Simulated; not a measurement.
All numbers below come from DFT PBE, scalar-relativistic, plane waves, PAW. All cells share a 420 eV cutoff and Γ-centred k meshes spaced at most about 0.3 Å⁻¹ (about 0.25 or finer for metals, 2π included). No spin polarisation.

All energies are static (0 K, no zero-point motion).

Two relaxed structures of Mg3GeN:

A.

```yaml
crystal:
  lattice:
    - [4.27642, 0.00000, 0.00000]
    - [0.00000, 4.27642, 0.00000]
    - [0.00000, 0.00000, 4.27642]
  atoms:
    - { symbol: Mg, position: [0.50000, 0.00000, 0.00000] }
    - { symbol: Mg, position: [0.00000, 0.50000, 0.00000] }
    - { symbol: Mg, position: [0.00000, 0.00000, 0.50000] }
    - { symbol: Ge, position: [0.50000, 0.50000, 0.50000] }
    - { symbol: N, position: [0.00000, 0.00000, 0.00000] }
```

B.

```yaml
crystal:
  lattice:
    - [4.88928, 0.00000, 0.00000]
    - [0.00000, 4.88928, 0.00000]
    - [0.00000, 0.00000, 4.88928]
  atoms:
    - { symbol: Mg, position: [0.00000, 0.50000, 0.50000] }
    - { symbol: Mg, position: [0.50000, 0.00000, 0.50000] }
    - { symbol: Mg, position: [0.50000, 0.50000, 0.00000] }
    - { symbol: Ge, position: [0.50000, 0.50000, 0.50000] }
    - { symbol: N, position: [0.00000, 0.00000, 0.00000] }
```

Question: Which placement of the atoms is lower in energy, and by how much?

Answer: A is lower, by 1.38 eV/atom. The two share one framework of sites and differ in which element sits where. A has the antiperovskite type, space group Pm-3m (No. 221), 15.6 Å³/atom and no gap on its mesh; B has the antiperovskite type, space group Pm-3m (No. 221), 23.4 Å³/atom and no gap. Counting Ge or N atoms around Mg (for each partner element, those within 1.25 times its shortest distance or 1.15 times the sum of covalent radii, where it is the nearest in units of that sum or under 1.3; a plus sign parts groups by distance over the sum of covalent radii), A has Mg 2+4 and B has Mg 2. The denser one is the lower, and pressure would at first widen the difference. Both come from invented guesses.
